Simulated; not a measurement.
The calculation used DFT PBE, scalar-relativistic, plane waves, PAW. Settings: cutoff 420 eV, Γ-centred meshes spaced at most about 0.3 Å⁻¹, and about 0.25 Å⁻¹ or finer for metals (2π included), Gaussian smearing. No spin polarisation.

These are static total energies at zero pressure.

Two forms of Ba2TeMo2 were relaxed alike.

A.

```
CELL_PARAMETERS angstrom
4.22719 0.00000 0.00000
-2.11359 3.66085 0.00000
0.00000 0.00000 10.80670
ATOMIC_POSITIONS crystal
Ba 0.33333 0.66667 0.21492
Ba 0.66667 0.33333 0.78508
Te 0.00000 0.00000 0.00000
Mo 0.33333 0.66667 0.53734
Mo 0.66667 0.33333 0.46266
```

B.

```
CELL_PARAMETERS angstrom
-1.81927 1.81927 10.88381
1.81927 -1.81927 10.88381
1.81927 1.81927 -10.88381
ATOMIC_POSITIONS crystal
Ba 0.60928 0.60928 0.00000
Ba 0.39072 0.39072 0.00000
Te 0.00000 0.00000 0.00000
Mo 0.23507 0.23507 0.00000
Mo 0.76493 0.76493 0.00000
```

Question: Which form is favoured at zero pressure, and by what margin per atom?

Answer: B is lower, by 162 meV/atom. A has space group P-3m1 (No. 164), 33.4 Å³/atom and no gap on its mesh; B has space group I4/mmm (No. 139), 28.8 Å³/atom and no gap. Counting Ba or Mo atoms around Te (for each partner element, those within 1.25 times its shortest distance or 1.15 times the sum of covalent radii, where it is the nearest in units of that sum or under 1.3), A has Te 6 and B has Te 8. The denser one is the lower, and pressure would at first widen the difference. Even the lower one lies +0.06 eV/atom against the reference forms of the elements (uncorrected), so neither is stable at this level. In A, Ba is surrounded by 3 Te at 3.37 Å, 4 Mo at 3.48–3.62 Å and 6 Ba at 4.23 Å; Te has 6 Ba at 3.37 Å and 6 Te at 4.23 Å; around Mo lie 3 Mo at 2.57 Å and 4 Ba at 3.48–3.62 Å. In B, Ba has 1 Mo at 3.39 Å, 4 Te at 3.50 Å, 4 Ba at 3.64 Å and 4 Mo at 3.76 Å; Te is surrounded by 8 Ba at 3.50 Å and 4 Te at 3.64 Å; Mo has 4 Mo at 2.65 Å, 1 Ba at 3.39 Å, 4 Mo at 3.64 Å and 4 Ba at 3.76 Å. Both come from invented guesses.

Spin–orbit coupling, which can matter for Te, is left out. Cells relaxed within their symmetry can be saddle points.
